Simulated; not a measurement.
Method: DFT PBE, scalar-relativistic, plane waves, PAW. Settings: cutoff 420 eV, Γ-centred meshes spaced at most about 0.3 Å⁻¹, and about 0.25 Å⁻¹ or finer for metals (2π included), Gaussian smearing. No spin polarisation.

Temperature and zero-point effects are left out.

Two forms of TiTeW₃ were relaxed alike.

A.

```
Ti Te W
1.0
     5.29752    0.00000    0.00000
    -2.64876    4.58778    0.00000
     0.00000    0.00000    5.28750
Ti Te W
1 1 3
Direct
  0.00000 0.00000 0.00000
  0.00000 0.00000 0.50000
  0.50000 0.00000 0.00000
  0.00000 0.50000 0.00000
  0.50000 0.50000 0.00000
```

B.

```
Ti Te W
1.0
     4.68372    0.00000    0.00000
     0.00000    4.68372    0.00000
     0.00000    0.00000    4.68372
Ti Te W
1 1 3
Direct
  0.50000 0.50000 0.50000
  0.00000 0.00000 0.00000
  0.00000 0.50000 0.50000
  0.50000 0.00000 0.50000
  0.50000 0.50000 0.00000
```

**Question.** Which form is favoured at zero pressure, and by what margin per atom?

**Answer.** A is lower, by 0.32 eV/atom. A has space group P6/mmm (No. 191), 25.7 Å³/atom and no gap on its mesh; B has the antiperovskite type, space group Pm-3m (No. 221), 20.5 Å³/atom and no gap. Counting Ti or W atoms around Te (for each partner element, those within 1.25 times its shortest distance or 1.15 times the sum of covalent radii, where it is the nearest in units of that sum or under 1.3; a plus sign parts groups by distance over the sum of covalent radii), A has Te 2+12 and B has Te 12. The lower one is the more open, so pressure narrows the difference. Even the lower one lies +1.63 eV/atom against the reference forms of the elements (uncorrected), so neither is stable at this level. Both come from invented guesses.

Spin–orbit coupling, which can matter for Te and W, is left out. Cells relaxed within their symmetry can be saddle points.
